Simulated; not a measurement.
# ¹⁷O NMR of the central transition in Li2Cr2H4O9

Cell: a Materials Project structure (computed, not necessarily an observed phase), ions relaxed with PBE at fixed cell.

```yaml
crystal:
  lattice:
    - [3.80709, -3.92278, 0.00000]
    - [3.80709, 3.92278, 0.00000]
    - [-1.43649, 0.00000, 12.89325]
  atoms:
    - { symbol: Li, position: [0.50000, 0.00000, 0.50000] }
    - { symbol: Li, position: [0.00000, 0.50000, 0.00000] }
    - { symbol: Li, position: [0.76631, 0.23369, 0.75000] }
    - { symbol: Li, position: [0.23369, 0.76631, 0.25000] }
    - { symbol: Cr, position: [0.25466, 0.98833, 0.85926] }
    - { symbol: Cr, position: [0.98833, 0.25466, 0.35926] }
    - { symbol: Cr, position: [0.74534, 0.01167, 0.14074] }
    - { symbol: Cr, position: [0.01167, 0.74534, 0.64074] }
    - { symbol: H, position: [0.58563, 0.44163, 0.60306] }
    - { symbol: H, position: [0.44163, 0.58563, 0.10306] }
    - { symbol: H, position: [0.41437, 0.55837, 0.39694] }
    - { symbol: H, position: [0.55837, 0.41437, 0.89694] }
    - { symbol: H, position: [0.35740, 0.33081, 0.64814] }
    - { symbol: H, position: [0.33081, 0.35740, 0.14814] }
    - { symbol: H, position: [0.64260, 0.66919, 0.35186] }
    - { symbol: H, position: [0.66919, 0.64260, 0.85186] }
    - { symbol: O, position: [0.03012, 0.96988, 0.75000] }
    - { symbol: O, position: [0.96988, 0.03012, 0.25000] }
    - { symbol: O, position: [0.52581, 0.93835, 0.81974] }
    - { symbol: O, position: [0.93835, 0.52581, 0.31974] }
    - { symbol: O, position: [0.47419, 0.06165, 0.18026] }
    - { symbol: O, position: [0.06165, 0.47419, 0.68026] }
    - { symbol: O, position: [0.25029, 0.26463, 0.91453] }
    - { symbol: O, position: [0.26463, 0.25029, 0.41453] }
    - { symbol: O, position: [0.74971, 0.73537, 0.08547] }
    - { symbol: O, position: [0.73537, 0.74971, 0.58547] }
    - { symbol: O, position: [0.21173, 0.81904, 0.56285] }
    - { symbol: O, position: [0.81904, 0.21173, 0.06285] }
    - { symbol: O, position: [0.78827, 0.18096, 0.43715] }
    - { symbol: O, position: [0.18096, 0.78827, 0.93715] }
    - { symbol: O, position: [0.52453, 0.28966, 0.63035] }
    - { symbol: O, position: [0.28966, 0.52453, 0.13035] }
    - { symbol: O, position: [0.47547, 0.71034, 0.36965] }
    - { symbol: O, position: [0.71034, 0.47547, 0.86965] }
```

Sites (sets of like atoms) are named by element and the number of their first atom in this list.

Level of theory: DFT, r2SCAN, plane waves and PAW, scalar-relativistic, 500 eV cutoff, Γ-centred 4×4×2 k-points, Fermi–Dirac smearing 0.02 eV.

¹⁷O has I = 5/2 and Q = -25.58 mb (Pyykkö 2018); at 11.7 T its Larmor frequency is ν₀ = 67.6 MHz. Only the quadrupole interaction is simulated: positions count from each site's isotropic chemical shift, and J coupling is left out, as are shift anisotropy and dipolar coupling, which fast spinning averages.

Simulated pattern of one O site (fast magic-angle spinning, Gaussian broadening 0.6 kHz):

(offset (kHz), height): (-18.79, 0), (-17.93, 4), (-17.08, 8), (-16.23, 13), (-15.37, 21), (-14.52, 22), (-13.66, 24), (-12.81, 26), (-11.95, 29), (-11.10, 33), (-10.25, 47), (-9.39, 100), (-8.54, 85), (-7.68, 88), (-6.83, 80), (-5.98, 59), (-5.12, 50), (-4.27, 44), (-3.41, 40), (-2.56, 37), (-1.70, 34), (-0.85, 31), (0.00, 11), (0.86, 0)

Q: Which |C_Q| and η does the pattern imply?

A: The pattern spans 17.8 kHz before broadening and its centre of gravity is at -7.81 kHz, which fixes P_Q; the places of the horns and steps fix η. That gives P_Q = 9.38 MHz, |C_Q| = 8.58 MHz and η = 0.77, the values that the calculation gives site O31 (2 H at 0.99 Å, 2 Li at 2.01–2.22 Å). The other sites have |C_Q| = 3.91, 2.89, 3.06, 2.73 MHz. The sign of C_Q can't be read from the pattern.

At this cell the principal stresses reach 5 GPa in size with r2SCAN, which can matter for small gradients. The largest force is 0.6 eV/Å, so the atoms aren't at the calculated equilibrium and relaxing them would move these values.

Run time: the run behind this (34 atoms in its input) took 1.7 min of wall time on one thread of Intel Xeon Platinum 8488C (Sapphire Rapids), with a peak memory of 1.6 GiB. Launch command: `dft run input.yaml --threads 1 --pin off --max-ram 3072MiB --backend cpu --events-out ev --progress --plain --runs-dir out`. The host was shared, so the time is rough. The program was a development build.
